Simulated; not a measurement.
NiBi (rocksalt structure)

Method: r²SCAN, scalar-relativistic; collinear spin; PAW, 500 eV, 10×10×10 k-mesh, Gaussian smearing of 0.05 eV; PAW files: the program's generated set soft_2.

```
Ni Bi
1.0
     0.00000    2.70205    2.70205
     2.70205    0.00000    2.70205
     2.70205    2.70205    0.00000
Ni Bi
1 1
Cartesian
  2.7020 2.7020 2.7020
  0.0000 0.0000 0.0000
```

This is a trial structure made by placing the elements on a prototype's sites, so it needn't be the stable form.

Magnetic state: non-magnetic, site spin moments none.

The cell above was scaled in volume, its shape and atoms being fixed by the lattice's symmetry. Energies are counted from the cell above.

Cell and atoms are those of this level's equilibrium.

```tsv
V (Å³/atom)	ΔE (meV/atom)	P (GPa)
18.94	10.1	4.3
19.33	2.4	2.0
19.73	0.0	0.0
20.12	2.2	-1.7
20.52	8.3	-3.2
21.11	23.9	-5.2
```

Task: What do the points give for the equilibrium volume, the bulk modulus and its pressure derivative (third-order Birch–Murnaghan)?

Result: V0 = 19.73 Å³/atom, B0 = 93 GPa, B0′ = 5.9.

B0·V0 = 92.7 GPa × 19.73 Å³ = 11.42 eV/atom sets the scale: near the minimum ΔE ≈ ½ B0 V0 x², with x = V/V0 − 1, and a pressure of 0.9 GPa squeezes the volume by about 1 %. At the ends of the curve: x = −4.0 % predicts 9.2 meV/atom and the run gives 10.1; x = +7.0 % predicts 27.9 meV/atom and the run gives 23.9. The lopsidedness is anharmonic: atoms resist being pushed together more than being pulled apart.

Spin–orbit coupling, which matters for such heavy elements, is left out. The run is a metal.

Time and hardware: 6 of the runs behind this (r2SCAN single point; inputs of 2 atoms) took 24 to 54 s of wall time each (median 31 s), on 2 threads of Arm Neoverse V2. Launch command: `dft run input.yaml --threads 2 --pin off --max-ram 2662MiB --backend cpu --events-out ev --progress --plain --runs-dir out`. The hosts were shared, so the times are rough. The program was a development build.
